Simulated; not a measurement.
# TaNO: ¹⁸¹Ta nuclear quadrupole resonance

Cell: an entry of the Crystallography Open Database (COD), its atoms then relaxed with PBE in this cell.

Space group P2_1/c (No. 14); a = 4.9680, b = 5.0370, c = 5.1850 Å, β = 99.56°.

```csv
site,Wyckoff,site symmetry,x,y,z
Ta,4e,1,0.2941,0.0455,0.2160
N,4e,1,0.4417,0.7562,0.4806
O,4e,1,0.0627,0.3269,0.3454
```

One atom of each set is listed.

The numbers come from a DFT calculation (PBE, plane waves and PAW (field gradients read without the response of the frozen cores, which leaves them typically 4 to 6 % off), with spin–orbit coupling, 420 eV cutoff, Γ-centred 4×4×4 k-points, Fermi–Dirac smearing 0.02 eV).

¹⁸¹Ta: I = 7/2, Q = 3170 mb (year-2017 value). Static lattice, zero field.

Problem. The simulated lines lie at 130.3, 135.3, 205.9, 265.7 MHz. What are |C_Q|, η and |V_zz| at Ta?

Solution. For I = 7/2 and η = 0 the lines are |C_Q|/14 times 1, 2 and 3; η shifts the lowest up most. At large η the states mix, and weaker lines appear at sums of the main ones; lines under 5 % of the strongest are left out. Here |C_Q| = 1001 MHz, η = 0.62 and |V_zz| = 13.06 × 10²¹ V/m². The calculation gives V_zz negative; the lines don't show the sign. The site has 3 O at 2.01–2.17 Å, 4 N at 2.05–2.15 Å.

At this cell the principal stresses reach 5 GPa in size with PBE, which can matter for small gradients.

Run time: the run behind this (12 atoms in its input) took 89 s of wall time on one thread of AMD EPYC 9R14 (Zen 4), with a peak memory of 1.1 GiB. Command: `dft run input.yaml --threads 1 --pin off --max-ram 3072MiB --backend cpu --events-out ev --progress --plain --runs-dir out`. The host was shared, and the program was a development build.
